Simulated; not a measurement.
**ZrO2 (Fm-3m): G0W0 and the choice of datasets**

```xyz
3
Lattice="0.0000 2.4704 2.4704 2.4704 0.0000 2.4704 2.4704 2.4704 0.0000" Properties=species:S:1:pos:R:3 pbc="T T T"
Zr    0.0000    0.0000    0.0000
O     1.2352    1.2352    1.2352
O     3.7056    3.7056    3.7056
```

Held fixed:

```yaml
orbitals: PBE
k_mesh: 4×4×4
empty_bands: 194
response_cutoff: 200 eV
frequencies: contour deformation
q_→_0_term: analytic weight of Carrier, Rohra and Görling
band_sums: cut at the band count
spin-orbit_coupling: off
```

The gap is read from k = (0, -0.5, -0.5) to Γ, linearised, between the Kohn-Sham band edges among the points solved. The direct gap is read between the top filled and lowest empty Kohn-Sham band at Γ. ε∞ is the electronic dielectric constant on this mesh.

```
          datasets, wave cutoff  KS gap (eV)  G0W0 gap (eV)  direct at Γ (eV)   ε∞
          all-electron, 3300 eV         3.60           5.13              5.78  5.5
               hard PAW, 700 eV         3.60           5.14              5.78  5.5
hand-made PAW, accurate, 900 eV         3.60           5.14              5.79  5.5
          hand-made PAW, 930 eV         3.60           5.14              5.79  5.5
                JTH PAW, 700 eV         3.59           5.26              5.92  5.5
    soft PAW (1st gen.), 420 eV         3.60           5.10              5.76  5.5
       norm-conserving, 1240 eV         3.60           4.91              5.57  5.5
```

Farthest from all-electron, 3300 eV in the G0W0 gap: norm-conserving, 1240 eV (-0.22 eV). The nearest differs by 0.006 eV.

The cell is a model at fixed atoms and needn't be the relaxed known crystal. Soft PAW datasets can miss an all-electron G0W0 gap by more than 5 %. With norm-conserving pseudopotentials the core–valence exchange is only approximate, which can shift gaps by tenths of an eV and RPA lattice constants by most of a per cent. Points k are given in fractions of the reciprocal vectors. The mesh is coarse, so these are values at the stated settings, not converged ones. Band sums or response are cut, so the gap isn't at its basis limit. The gap is read on the mesh, and the crystal's band edges can lie off it. Meshes this coarse can overestimate the dielectric constant by a tenth and more.
